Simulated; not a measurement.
LuBi (zincblende), relaxed with r2SCAN. Space group F-43m (No. 216), cubic; conventional cell a = 6.925 Å, 41.51 Å³ an atom. Lu is surrounded by 4 Bi at 3.00 Å; Bi is surrounded by 4 Lu at 3.00 Å.

The axes x, y and z are those of this cell:
```xyz
2
Lattice="0.0000 3.4624 3.4624 3.4624 0.0000 3.4624 3.4624 3.4624 0.0000" Properties=species:S:1:pos:R:3 pbc="T T T"
Lu    0.0000    0.0000    0.0000
Bi    1.7312    1.7312    1.7312
```

Unstrained: The r2SCAN gap is direct at X: 1.814 eV. The HSE06 gap is direct at X: 2.138 eV. Meshes: r2SCAN 6×6×6, HSE06 4×4×4. Strains are changes of length per length, and xy shears are angles. After each strain the atoms were relaxed again with r2SCAN within the symmetry that the strain leaves, so tilts or polar shifts that break it weren't tested; points keep the names that they have in the unstrained zone. Spin-unpolarised throughout. Whether this structure exists isn't addressed.

Task: Apply biaxial +3.14 % in x and y, z held. How far does the gap move, against the unstrained cell?

Result: r2SCAN: the gap goes from 1.814 to 1.792 eV (-0.022 eV). HSE06: the gap goes from 2.138 to 2.120 eV (-0.018 eV). The r2SCAN energy rises by 19.4 meV an atom.

Task: Apply epitaxial +1.13 % in the xy plane, free normal strain -2.03 %. How far does the gap move, against the unstrained cell?

Result: r2SCAN: the gap goes from 1.814 to 1.736 eV (-0.078 eV). HSE06: the gap goes from 2.138 to 2.058 eV (-0.080 eV). The r2SCAN energy rises by 0.5 meV an atom.

Task: Estimate what xy shear, engineering strain (angle) +4.34 % does to the gap.

Result: r2SCAN: the gap goes from 1.814 to 1.639 eV (-0.175 eV). HSE06: the gap goes from 2.138 to 1.951 eV (-0.187 eV). The r2SCAN energy rises by 2.1 meV an atom.

Spin-orbit coupling is left out; in compounds of Pb, Bi, Tl or Hg it can lower a gap by up to about 1 eV, split its edges or invert the bands.

The meshes of the hybrids are coarse, so their gaps aren't converged to the digits shown.

Wall time of the runs with 2 atoms in the input: r2SCAN single point (4 runs), 5.7 to 11 s each; HSE06 single point (4 runs), 35 s to 1.7 min each. They ran on 2 to 4 threads (processor not recorded). The times give a sense of scale, and aren't a controlled comparison. The program was a development build.
